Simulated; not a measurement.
Structure: AsSI (Janus 1T monolayer), at its r2SCAN minimum. In-plane lattice: a = 3.820 Å, b = 3.820 Å, γ = 120.0°; thickness between the outer nuclei 3.22 Å. As is surrounded by 3 S at 2.52 Å and 3 I at 2.98 Å; S is surrounded by 3 As at 2.52 Å; I is surrounded by 3 As at 2.98 Å.

4 runs of the program on this cell differ in the functional (and in the settings that go with it). Levels are in eV from each run's valence top; v1 is the last filled band, c1 the first empty one.

Run A, mean stress -2.0 N/m (compression positive):
```
     point     v5     v3     v1    c1    c2    c3
         Γ  -2.05  -0.84  -0.19  1.55  2.13  2.13
         M  -3.43  -1.81  -0.80  2.00  3.44  3.72
         K  -4.05  -1.61  -0.60  3.28  3.52  3.59
K–Γ (0.64)  -3.10  -1.54   0.00  1.93  2.68  3.01
Γ–M (0.30)  -2.45  -1.36  -0.08  1.66  2.49  2.71
```

Run B, mean stress -0.6 N/m (compression positive):
```
     point     v5     v3     v1    c1    c2    c3
         Γ  -2.42  -0.95  -0.29  2.20  2.71  2.71
         M  -3.93  -2.00  -0.97  2.66  4.19  4.52
         K  -4.55  -1.93  -0.62  4.01  4.33  4.39
K–Γ (0.64)  -3.52  -1.76   0.00  2.53  3.37  3.73
Γ–M (0.30)  -2.85  -1.56  -0.08  2.26  3.12  3.42
```

Run C, mean stress -0.7 N/m (compression positive):
```
     point     v5     v3     v1    c1    c2    c3
         Γ  -2.47  -0.98  -0.29  2.84  3.36  3.36
         M  -4.00  -2.06  -1.00  3.32  4.87  5.21
         K  -4.64  -1.98  -0.65  4.69  5.01  5.08
K–Γ (0.64)  -3.60  -1.79   0.00  3.16  4.03  4.41
Γ–M (0.30)  -2.91  -1.59  -0.08  2.90  3.78  4.09
```

Run D, mean stress +2.1 N/m (compression positive):
```
     point     v5     v3     v1    c1    c2    c3
         Γ  -3.55  -1.25  -0.56  7.06  7.53  7.53
         M  -5.43  -2.76  -1.51  7.58  9.46  9.75
         K  -6.09  -2.97  -0.83  9.18  9.61  9.82
K–Γ (0.64)  -4.85  -2.47   0.00  7.30  8.39  8.87
Γ–M (0.30)  -4.06  -2.17  -0.10  7.01  8.07  8.46
```

Question: Match the runs to LDA, HSE06, PBE0, Hartree-Fock.

Answer: A is LDA, B is HSE06, C is PBE0, D is Hartree-Fock. In order of the gap: LDA 1.55, HSE06 2.20, PBE0 2.84, Hartree-Fock 7.01 eV.

The cell comes from a prototype generator: it can be a known phase or a hypothetical one. Spin polarisation is off.

Spin-orbit coupling is left out, which matters wherever the heavy atoms make up the band edges.

The stress of a hybrid is loosely converged in these runs.

Where an edge lies off the special points, it is a point of the mesh or the k point where a search put PBE's edge or least direct gap, reused for the other functionals, whose own edges may lie a little apart.

The meshes of the hybrids are coarse, so their gaps aren't converged to the digits shown.

For some runs the program warns that the potential is rough where the density is thin, which bears on empty states near the vacuum.

Time and hardware: 7 timed runs behind this (inputs of 3 atoms) needed 4.8 s to 2.5 min of wall time each (median 33 s), on 4 threads of Intel Xeon Platinum 8488C (Sapphire Rapids). Among them: LDA single point, 4.8 s; PBE band structure, 7.5 s; PBE relaxation, 25 s; r2SCAN relaxation, 33 s; HSE06 single point, 2.2 min; PBE0 single point, 2.5 min. Launch command: `dft run input.yaml --threads 4 --pin off --max-ram 5529MiB --backend cpu --events-out ev --progress --plain --runs-dir out`. Each time covers all that its run computed. The hosts were shared, and the program was a development build.
